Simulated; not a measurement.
# TiHgH2, relaxation

Input:

```yaml
crystal:
  lattice:
    - [5.302837, 0.0, 0.0]
    - [-0.649327, 5.25045, 0.0]
    - [0.0, 0.0, 3.193191]
  atoms:
    - { symbol: H, position: [0.0, 0.0, 0.0] }
    - { symbol: Ti, position: [0.274, 0.231, 0.5] }
    - { symbol: Ti, position: [0.726, 0.769, 0.5] }
    - { symbol: H, position: [0.5, 0.0, 0.0] }
    - { symbol: H, position: [0.0, 0.5, 0.5] }
    - { symbol: H, position: [0.5, 0.5, 0.0] }
    - { symbol: Hg, position: [0.2, 0.736, 0.0] }
    - { symbol: Hg, position: [0.8, 0.264, 0.0] }
  symmetry: { tolerance: 0.0003 }
kpoints:
  mp_grid: { grid: [4, 4, 6], shift: [0, 0, 0] }
magnetization:
  spin_polarized: false
scf:
  occupations: { method: fermi_dirac, width: 0.0457 }
  lower_state_search: "off"
hamiltonian:
  pseudopotentials: { kind: paw }
  xc: r2scan
basis:
  ecutwfc: 500
  fft_grid_basis: typed
relax:
  max_steps: 40
  cell: { p_target: 0.0 }
output:
  forces: true
  stress: true
  eigenvalues: true
  bader: false
  populations: true
  elf: true
  write_potential: true
  volumetric_format: npy
  dos:
    e_range: [-12, 8]
    de: 0.05
    projected: { site_lists: { H: [H], Hg: [Hg], Ti: [Ti] } }
  write_density: true
checkpoint:
  read: saved_state
```

Launch command:

```bash
dft run input.yaml --threads 2 --pin off --max-ram 3584MiB --backend cpu --events-out ev --progress --plain --runs-dir out
```

Origin of the cell: a known structure type with other elements, at an estimated volume, so it need not be a known compound.

The saved state is a converged single point of the same cell.

Steps («new basis» is an SCF on plane waves selected anew at the same cell):

| step | ΔF (meV/atom) | max force component (eV/Å) | P (GPa) | volume (Å³) | SCF iterations | step was |
| --- | --- | --- | --- | --- | --- | --- |
| 1 | 0.0 | 1.007 | -3.00 | 88.91 | 7 | accepted |
| 2 | -37.5 | 0.281 | 2.23 | 83.70 | 8 | accepted |
| 3 | -45.7 | 0.161 | -0.14 | 85.21 | 8 | accepted |
| 4 | -47.6 | 0.129 | -0.41 | 85.59 | 7 | accepted |
| 5 | -67.8 | 0.393 | -0.24 | 86.97 | 9 | accepted |
| 6 | -69.7 | 0.570 | 1.20 | 88.42 | 9 | accepted |
| 7 | -67.1 | 0.644 | 0.61 | 86.86 | 9 | rejected |
| 8 | -81.9 | 0.053 | -0.63 | 88.17 | 12 | accepted |
| 9 | -82.7 | 0.015 | 0.40 | 87.25 | 7 | accepted |
| 10 | -82.8 | 0.012 | 0.27 | 87.35 | 7 | accepted |
| 11 | -82.8 | 0.008 | -0.03 | 87.58 | 7 | accepted |
| 12 | -82.8 | 0.000 | -0.01 | 87.57 | 6 | accepted |
| 13 | -83.0 | 0.001 | -0.01 | 87.57 | 7 | new basis |
| 14 | -83.0 | 0.001 | -0.01 | 87.56 | 6 | accepted |
| 15 | -83.0 | 0.001 | -0.01 | 87.56 | 5 | new basis |

Before:

Space group P2/m (No. 10); the run's cell has a = 5.303 Å, b = 5.290 Å, c = 3.193 Å, α = 90.00°, β = 90.00°, γ = 97.05°. Shortest distances: H–Hg 1.85 Å, H–Ti 2.15 Å, H–H 2.65 Å, Hg–Ti 3.00 Å, Hg–Hg 3.07 Å, Ti–Ti 3.19 Å.

After:

Space group Cmmm (No. 65); the run's cell has a = 5.472 Å, b = 5.472 Å, c = 2.928 Å, α = 90.00°, β = 90.00°, γ = 93.02°. Shortest distances: H–Ti 1.77 Å, H–Hg 1.85 Å, H–H 2.74 Å, Ti–Ti 2.93 Å, Hg–Hg 2.93 Å, Hg–Ti 2.99 Å.

```
CELL_PARAMETERS angstrom
5.46843 0.19188 0.00000
-0.47962 5.45129 0.00000
0.00000 0.00000 2.92822
ATOMIC_POSITIONS crystal
H 0.00000 0.00000 0.00000
Ti 0.22278 0.27731 0.50000
Ti 0.77722 0.72269 0.50000
H 0.50000 0.00000 0.00000
H 0.00000 0.50000 0.50000
H 0.50000 0.50000 0.00000
Hg 0.25372 0.75374 0.00000
Hg 0.74628 0.24626 0.00000
```

```
Free energy lowered by                                                                 : 83.0 meV/atom
Volume change                                                                          : -1.51 %
Final pressure                                                                         : -0.01 GPa
Relaxation steps listed                                                                : 15
Formation energy (elements under the same functional, gases as molecules, uncorrected) : 0.333 eV/atom
Gap on the mesh                                                                        : none (metal)
```

Caveats: no moments, though an odd count or open d shells may carry them; no spin-orbit coupling, though heavy elements are present; the k mesh is coarse if the cell is a metal; the relaxation held the start's symmetry, so the end may be a saddle point.

It ran for 160 s of wall time on 2 CPU thread(s) of a shared host, from a saved density.
